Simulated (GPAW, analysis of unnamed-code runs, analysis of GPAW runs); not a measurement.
# Ti on the Ga site in GaAs: charge-transition level, PBE (GPAW), part 2 of 4

Subject: Ti on the Ga site in GaAs. Wanted: its charge-transition level, in one set-up (PBE, plane waves 500 eV, 32-site cell, measured lattice, k: the single point 1/4 1/4 1/4 then 2x2x2 shifted, dielectric constants 10.9 and 12.9 (handbook)). The model is a cell of 32 host atoms with 1 Ga taken out and 1 Ti put in. The level is the Fermi energy at which two charge states have equal formation energy, after a correction for the images of the charge. The measured lattice removes the functional's error in the volume.

GPAW 26.7.0; PBE, plane waves 500 eV, 32-site cell, measured lattice, k: the single point 1/4 1/4 1/4 then 2x2x2 shifted, dielectric constants 10.9 and 12.9 (handbook).

So far: Set-up; Relaxation, charge +1.

## 3. Single point, charge +1

The relaxed structure is kept, and the final numbers are taken at the final level and k-points.

This step: GPAW plane-wave PAW DFT, PBE; single point of a defect supercell.

Contents of run.py:

```python
import numpy as np
from ase.io import read, write
from ase.parallel import parprint, world
from gpaw import GPAW, PW

atoms = read('POSCAR')
calc = GPAW(mode=PW(500),
            xc='PBE',
            kpts={'size': (2, 2, 2), 'gamma': False},
            charge=1,
            occupations={'name': 'fermi-dirac', 'width': 0.01},
            nbands=76,
            convergence={'density': 1e-05, 'bands': 73},
            maxiter=150,
            symmetry={'point_group': False},
            txt='gpaw.txt')
atoms.calc = calc
energy = atoms.get_potential_energy()
forces = atoms.get_forces()
parprint(f'Energy: {energy:.6f} eV, largest force {np.linalg.norm(forces, axis=1).max():.4f} eV/A')
calc.write('gs.gpw')
write('final.xyz', atoms)
for s in range(calc.get_number_of_spins()):
    parprint('Levels (eV), spin', s, calc.get_eigenvalues(kpt=0, spin=s)[-16:].round(3))
field = calc.get_electrostatic_potential()
if world.rank == 0:
    np.save('potential.npy', field)
field = calc.get_pseudo_density()
if world.rank == 0:
    np.save('density.npy', field)
```

Contents of POSCAR:

```
Ga Ti Ga As
 1.0000000000000000
    -5.6536999999999988    5.6536999999999997   -5.6536999999999997
     5.6536999999999997    5.6536999999999997    5.6536999999999997
     5.6536999999999997   -5.6536999999999988   -5.6536999999999988
 Ga  Ti  Ga  As 
   6   1   9  16
Direct
 -0.0030649972584325 -0.0020454817199356 -0.0031769239612997
 -0.0030017015405843  0.2475500459875834  0.7471525593858889
 -0.0004170207121002  0.4994900304225551  0.5017602799936324
[... 2 atom lines left out ...]
  0.2495252781364415  0.2496145524170012  0.5020074323009710
  0.2494786007393389  0.5000466349470258  0.2497378946530590
[... 1 atom line left out ...]
  0.4991320047048836  0.0023009259423032  0.4995315014945966
  0.5021996904681891  0.2507350655323062  0.2498920529918461
  0.5018164609017104  0.5003593876576401 -0.0001850637635531
  0.4992860295028035  0.7495446928560057  0.7516745361444718
[... 6 atom lines left out ...]
 -0.0007526734704709  0.5001156437377293  0.2494937501105469
[... 2 atom lines left out ...]
  0.2494411403151917  0.2497924996020305  0.2496382280630383
  0.2492409245273008  0.5001427348462069 -0.0004864380847941
[... 4 atom lines left out ...]
  0.5000066540495602  0.7502103056405539  0.4997298521322318
[... 3 atom lines left out ...]
  0.7496285432548596  0.7510844721156056  0.2496537975131326
```

Launch:

```
$ OMP_NUM_THREADS=1 mpirun -n 8 gpaw python run.py > stdout
```

Output:

```text
__  _  _
 | _ |_)|_||  |
 |__||  | ||/\| - 26.7.0

Input parameters:
  mode=PW(ecut=500.0),
  charge=1,
  convergence={'density': 1e-05, 'bands': 73},
  kpts=MonkhorstPack(size=(2, 2, 2), gamma=False),
  maxiter=150,
  nbands=76,
  occupations=Occupations(name='fermi-dirac', width=0.01),
  symmetry=Symmetry(point_group=False),
  xc=XC(name='PBE')

Diagonalizing LCAO Hamiltonian
Converting LCAO to pw mode

                                 As
                               Ga

                                    Ga
                          As
                       Ga
                            ATi As
                   As            As
                Ga  Ga        Ga  Ga
                        As             As
                      Ga            Ga
            As            As  As
                           Ga
               GaAs          GaAGa
                       As
                    Ga
                        As  As
                          Ga

Atoms  # Å, Bohr magnetons
|    | symbol |         x |         y |         z |    initial magnetic moments |
|----|--------|-----------|-----------|-----------|-----------------------------|
|  0 |     Ga | -0.012197 | -0.010932 |  0.023725 | ( 0.0000,  0.0000,  0.0000) |
|  1 |     Ga |  5.640721 | -2.841573 | -2.807632 | ( 0.0000,  0.0000,  0.0000) |
|  2 |     Ga |  5.663127 | -0.015193 | -0.010478 | ( 0.0000,  0.0000,  0.0000) |
|  3 |     Ga |  5.668504 |  2.842782 |  2.846823 | ( 0.0000,  0.0000,  0.0000) |
|  4 |     Ga |  2.828823 | -2.827051 | -5.658490 | ( 0.0000,  0.0000,  0.0000) |
|  5 |     Ga |  2.838704 | -0.016213 | -2.837695 | ( 0.0000,  0.0000,  0.0000) |
|  6 |     Ti |  2.828580 |  2.825648 |  0.004693 | ( 0.0000,  0.0000,  0.0000) |
|  7 |     Ga |  2.844867 |  5.664461 |  2.847712 | ( 0.0000,  0.0000,  0.0000) |
|  8 |     Ga |  0.015267 |  0.010750 | -5.633135 | ( 0.0000,  0.0000,  0.0000) |
|  9 |     Ga | -0.008891 |  2.844053 | -2.834520 | ( 0.0000,  0.0000,  0.0000) |
| 10 |     Ga | -0.009284 |  5.667048 | -0.007192 | ( 0.0000,  0.0000,  0.0000) |
| 11 |     Ga |  5.664630 |  2.810772 | -2.834855 | ( 0.0000,  0.0000,  0.0000) |
| 12 |     Ga | -2.823825 |  2.822771 | -5.644803 | ( 0.0000,  0.0000,  0.0000) |
| 13 |     Ga | -2.843396 |  5.638916 | -2.810301 | ( 0.0000,  0.0000,  0.0000) |
| 14 |     Ga |  2.826821 |  2.825302 | -5.647020 | ( 0.0000,  0.0000,  0.0000) |
| 15 |     Ga |  2.812723 |  5.670830 | -2.836834 | ( 0.0000,  0.0000,  0.0000) |
| 16 |     As |  4.234252 | -4.231150 | -4.241576 | ( 0.0000,  0.0000,  0.0000) |
| 17 |     As |  4.232018 | -1.421233 | -1.404416 | ( 0.0000,  0.0000,  0.0000) |
| 18 |     As |  4.242322 |  1.412686 |  1.421196 | ( 0.0000,  0.0000,  0.0000) |
| 19 |     As |  4.238189 |  4.235153 |  4.255835 | ( 0.0000,  0.0000,  0.0000) |
| 20 |     As |  1.420778 | -1.422171 | -4.243732 | ( 0.0000,  0.0000,  0.0000) |
| 21 |     As |  1.413366 |  1.411138 | -1.409393 | ( 0.0000,  0.0000,  0.0000) |
| 22 |     As |  1.415773 |  4.239541 |  1.421274 | ( 0.0000,  0.0000,  0.0000) |
| 23 |     As |  7.071299 |  1.413574 | -1.406066 | ( 0.0000,  0.0000,  0.0000) |
| 24 |     As | -1.412578 |  1.416982 | -4.235541 | ( 0.0000,  0.0000,  0.0000) |
| 25 |     As | -1.415567 |  4.239615 | -1.406303 | ( 0.0000,  0.0000,  0.0000) |
| 26 |     As |  4.235599 |  1.415003 | -4.239907 | ( 0.0000,  0.0000,  0.0000) |
| 27 |     As |  4.239899 |  4.243029 | -1.410746 | ( 0.0000,  0.0000,  0.0000) |
| 28 |     As | -4.236936 |  4.231595 | -4.239246 | ( 0.0000,  0.0000,  0.0000) |
| 29 |     As |  1.418023 |  1.417123 | -7.056390 | ( 0.0000,  0.0000,  0.0000) |
| 30 |     As |  1.418905 |  4.238933 | -4.241952 | ( 0.0000,  0.0000,  0.0000) |
| 31 |     As |  1.419699 |  7.073114 | -1.403236 | ( 0.0000,  0.0000,  0.0000) |

Unit cell  # Å
| periodic |         x |         y |         z |  lengths |     angles |
|----------|-----------|-----------|-----------|----------|------------|
|      yes | -5.653700 |  5.653700 | -5.653700 | 9.792496 | 109.471221 |
|      yes |  5.653700 |  5.653700 |  5.653700 | 9.792496 | 109.471221 |
|      yes |  5.653700 | -5.653700 | -5.653700 | 9.792496 | 109.471221 |

Number of symmetries: 1
Symmetry operations  # r_c * U_cc + t_c -> r_c
|   | kind |            matrix            |
|---|------|------------------------------|
| 0 |  E   |  1, 0, 0,  0, 1, 0,  0, 0, 1 |

BZ-sampling:
  Number of BZ points: 8
  Number of IBZ points: 4

  Monkhorst-Pack size: [2, 2, 2]
  Monkhorst-Pack shift: [0, 0, 0]

K-points  # in reciprocal-cell coordinates
|   |                                coordinates |     weight |
|---|--------------------------------------------|------------|
| 0 | (  0.25000000,  -0.25000000,  -0.25000000) | 0.25000000 |
| 1 | (  0.25000000,  -0.25000000,   0.25000000) | 0.25000000 |
| 2 | (  0.25000000,   0.25000000,  -0.25000000) | 0.25000000 |
| 3 | (  0.25000000,   0.25000000,   0.25000000) | 0.25000000 |

Plane wave coefficients: 18408
Cutoff: 500.0 eV

Spin-components: 1 (collinear spins)
Bands:           76
Projectors:      161
Spin-degeneracy: 2
Datatype:        complex128

Density:
  Valence electrons: 137.0
  Components: 1
  Grid points: [54 54 54]
  Charge: 1.0  # |e|

Potential:
  Grid points: [54 54 54]

species:
  Ga:
    name:    Gallium
    Z:       31.0
    valence: 3
    core:    28
    charge:  0.0  # [|e|]
    compensation charges:
      type: gauss
      rc: 0.37  # [Å]
      lmax: 2
    cutoffs:
      filter: 2.06  # [Å]
      core: 4.17  # [Å]
    projectors
    | kind |    occ | energy [eV] | rcut [Å] |
    |------|--------|-------------|----------|
    |   4s |  2.000 |      -8.945 |    1.164 |
    |   4p |  1.000 |      -2.580 |    1.164 |
    |    s |        |      18.266 |    1.164 |
    |    p |        |      24.631 |    1.164 |
    |    d |        |       0.000 |    1.164 |

    Using partial waves for Ga as LCAO basis

  Ti:
    name:    Titanium
    Z:       22.0
    valence: 12
    core:    10
    charge:  0.0  # [|e|]
    compensation charges:
      type: gauss
      rc: 0.38  # [Å]
      lmax: 2
    cutoffs:
      filter: 2.23  # [Å]
      core: 1.02  # [Å]
    projectors
    | kind |    occ | energy [eV] | rcut [Å] |
    |------|--------|-------------|----------|
    |   3s |  2.000 |     -62.623 |    1.270 |
    |   4s |  2.000 |      -4.466 |    1.270 |
    |   3p |  6.000 |     -38.862 |    1.058 |
    |   4p |  0.000 |      -1.466 |    1.058 |
    |   3d |  2.000 |      -4.258 |    1.058 |
    |    d |        |      22.953 |    1.058 |

    Using partial waves for Ti as LCAO basis

  As:
    name:    Arsenic
    Z:       33.0
    valence: 5
    core:    28
    charge:  0.0  # [|e|]
    compensation charges:
      type: gauss
      rc: 0.33  # [Å]
      lmax: 2
    cutoffs:
      filter: 1.87  # [Å]
      core: 2.96  # [Å]
    projectors
    | kind |    occ | energy [eV] | rcut [Å] |
    |------|--------|-------------|----------|
    |   4s |  2.000 |     -14.487 |    1.058 |
    |   4p |  3.000 |      -5.196 |    1.058 |
    |    s |        |      12.725 |    1.058 |
    |    p |        |      22.016 |    1.058 |
    |    d |        |       0.000 |    1.058 |

    Using partial waves for As as LCAO basis

Reference energy: -1800541.664818  # eV

eigensolver:
  PPCG
  Converge bands: 73
  niter=2

density mixing:
  MSR1-Mixer
  Pratt-step length: 0.05
  Maximum mixing coefficient: 0.75
  Old densities: 10
  SVD Regularization: 0.005
  Good broyden scale: 1.0
  Trust region scale: 1.0
  Backstep threshold: 4.0
  History deletion threshold: 6.0
  Fourier metric: weight=20.0, sigma=0.015

occupation numbers:
  Fermi-Dirac:
    width: 0.0100  # eV

poisson solver:
  ecut: 4000.0  # eV
  uniform background charge: 1.0  # electrons

xc functional:
  name: PBE with 2 nearest neighbor stencil

convergence criteria:
- Maximum integral of absolute [dens]ity change: 1e-05 electrons / valence electron
- Maximum [total energy] change in last 3 cyles: 0.0005 eV / valence electron
- Maximum integral of absolute [eigenst]ate change: 4e-08 eV^2 / valence electron
maximum number of iterations: 150

SCF iterations
|iter     | |      energy | eigst |  dens |
|---------|-|-------------|-------|-------|
|iter:   1| | -141.869272 | -0.19 |       |
|iter:   2| | -141.537973 | -1.43 | -0.91 |
|iter:   3| | -142.844367 | -0.20 | -0.94 |
|iter:   4| | -148.360567 | +0.67 | -1.33 |
|iter:   5| | -140.555609 | -0.00 | -1.11 |
|iter:   6| | -140.148917 | -1.62 | -1.67 |
|iter:   7| | -140.148953 | -2.14 | -2.00 |
|iter:   8| | -140.099895c| -1.74 | -2.14 |
|iter:   9| | -140.096605c| -2.90 | -2.62 |
|iter:  10| | -140.094177c| -3.75 | -2.79 |
|iter:  11| | -140.093932c| -4.21 | -3.26 |
|iter:  12| | -140.093881c| -4.70 | -3.59 |
|iter:  13| | -140.093858c| -5.02 | -3.83 |
|iter:  14| | -140.093855c| -5.42 | -4.21 |
|iter:  15| | -140.093855c| -5.75 | -4.71 |
|iter:  16| | -140.093856c| -6.11 | -5.21c|
|iter:  17| | -140.093856c| -6.41 | -5.51c|
|iter:  18| | -140.093856c| -6.71 | -5.88c|
|iter:  19| | -140.093856c| -6.95 | -6.21c|
|iter:  20| | -140.093856c| -7.21 | -6.71c|
|iter:  21| | -140.093856c| -7.41c| -7.03c|

Converged in 21 steps
Energy contributions relative to reference atoms: (reference = -1800541.664818)

Energy contributions:
  Kinetic:         393.710286
  Coulomb:        -361.694767
  Zero:              0.256605
  External:          0.000000
  Xc:             -172.365980
  Entropy:          -0.000000
  Spinorbit:         0.000000
  ----------------------------
  Free energy:    -140.093856
  Extrapolated:   -140.093856

dipole moment: (3.024143, 2.745035, -189.908876)  # |e|*Ang

Fermi level: 4.590
Eigenvalues  # (at kpt = [0.250, -0.250, -0.250])
| band index |      eig [eV] | occ [0-2] |
|------------|---------------|-----------|
|          0 |       -52.555 |     2.000 |
|        ... |               |           |
|         60 |         3.604 |     2.000 |
|         61 |         3.604 |     2.000 |
|         62 |         3.732 |     2.000 |
|         63 |         3.775 |     2.000 |
|         64 |         3.776 |     2.000 |
|         65 |         3.812 |     2.000 |
|         66 |         4.212 |     2.000 |
|         67 |         4.213 |     2.000 |
|         68 |         5.424 |     0.000 |
|         69 |         5.599 |     0.000 |
|         70 |         5.929 |     0.000 |
|         71 |         6.230 |     0.000 |
|         72 |         6.232 |     0.000 |
|         73 |         6.707 |     0.000 |
|         74 |         7.196 |     0.000 |
|         75 |         7.262 |     0.000 |

Gap: 1.123 eV
Transition (v -> c):
  (s=0, k=3, n=67, [0.25, 0.25, 0.25]) -> (s=0, k=0, n=68, [0.25, -0.25, -0.25])
Direct/indirect transitions are different
Direct gap: 1.129 eV
Transition at: (s=0, k=3, n=67, [0.25, 0.25, 0.25])

Forces  # eV/Ang
|        x |        y |        z |
|----------|----------|----------|
| -0.01126 | -0.01862 |  0.01628 |  # Ga   0
| -0.01168 | -0.01956 |  0.01461 |  # Ga   1
|  0.01577 | -0.00648 | -0.02909 |  # Ga   2
|  0.00919 |  0.02311 |  0.01076 |  # Ga   3
| -0.00638 | -0.00282 |  0.01489 |  # Ga   4
|  0.02897 | -0.01063 | -0.00275 |  # Ga   5
|  0.00116 |  0.00119 | -0.00393 |  # Ti   6
|  0.02902 |  0.01127 |  0.00659 |  # Ga   7
|  0.00230 |  0.01995 |  0.01590 |  # Ga   8
| -0.01436 |  0.02252 | -0.01102 |  # Ga   9
[...]
|  0.04696 |  0.04286 | -0.04220 |  # As  27
| -0.01423 |  0.06240 |  0.02047 |  # As  28
| -0.02358 | -0.02545 | -0.05923 |  # As  29
| -0.01923 |  0.01006 |  0.05872 |  # As  30
| -0.02767 | -0.05923 | -0.01555 |  # As  31

# Writing to gs.gpw (mode='')
```

[end of part 2 of 4]

[Logs are printed without paths, hosts, clocks, repeated set-up lines and the standing remarks that a program may print on its own settings, such as how far it seeks lower states.]

[Hosts, paths, dates, database ids (printed as entryN), source tags and the programs' standing remarks are cut or masked in the printed files.]

[For some hosts the program warned that the k-mesh of the response run may be too coarse for force constants and the static dielectric constant; such warnings are not shown here.]
